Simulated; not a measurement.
Computed with an electronic-structure code, DFT PBE, scalar-relativistic, plane waves, PAW. All cells share a 420 eV cutoff and Γ-centred k meshes spaced about 0.3 Å⁻¹ or finer (0.25 for metals, 2π included). No spin polarisation.

All energies are static (0 K, no zero-point motion).

Two forms of MgGe3N were relaxed alike.

A.

```xyz
5
Lattice="3.5779 0.0000 0.0000 -1.7890 3.0986 0.0000 0.0000 0.0000 8.4291" Properties=species:S:1:pos:R:3 pbc="T T T"
Mg    0.0000    0.0000    0.2245
Ge    0.0000    2.0657    2.6001
Ge    1.7890    1.0329    4.3011
Ge    0.0000    0.0000    5.8391
N     0.0000    2.0657    0.7831
```

B.

```xyz
10
Lattice="4.9408 -2.7618 0.0000 4.9408 2.7618 0.0000 -1.8917 0.0000 6.5693" Properties=species:S:1:pos:R:3 pbc="T T T"
Mg    1.3725    0.0000    4.0707
Mg    6.6175    0.0000    2.4986
Ge    3.9950    1.3233    3.2847
Ge    3.9950   -1.3233    3.2847
Ge    0.8219    0.0000    1.2194
Ge    7.1681    0.0000    5.3499
Ge    3.6218    0.0000    0.7249
Ge    4.3682    0.0000    5.8444
N     4.9408   -1.3958    0.0000
N     4.9408    1.3958    0.0000
```

**Question.** Which would you expect to be lower, and how large is the difference?

**Answer.** A is lower, by 259 meV/atom. A has space group P3m1 (No. 156), 18.7 Å³/atom and no gap on its mesh; B has space group C2/m (No. 12), 17.9 Å³/atom and no gap. Counting Ge or Mg atoms around N (for each partner element, those within 1.25 times its shortest distance or 1.15 times the sum of covalent radii, where it is the nearest in units of that sum or under 1.3), A and B both have N 4. A holds Ge–Ge nets (shortest 2.58 Å); in B the shortest Ge–Ge distance is 2.65 Å, near bonding range too. The lower one is the more open, so pressure narrows the difference. Both come from trial cells of a structure search.

With atoms moved at random, A ended within 5 meV/atom of its own energy, in a cell of lower symmetry. Other cells relaxed within their symmetry can be saddle points.

Wall-clock times, where recorded: PBE cell relaxation (2 runs, 5 to 10 atoms), 3.8 to 15 min each on one thread; PBE phonon run, 12 min on 3 threads. They ran on Intel Xeon at 2.5 GHz (Skylake/Cascade Lake). Launch command of the longest: `dft run input.yaml --threads 1 --pin off --max-ram 2560MiB --backend cpu --events-out ev --progress --plain --runs-dir out`. The times give a sense of scale, and aren't a controlled comparison. The hosts were shared with other jobs. The program was a development build.
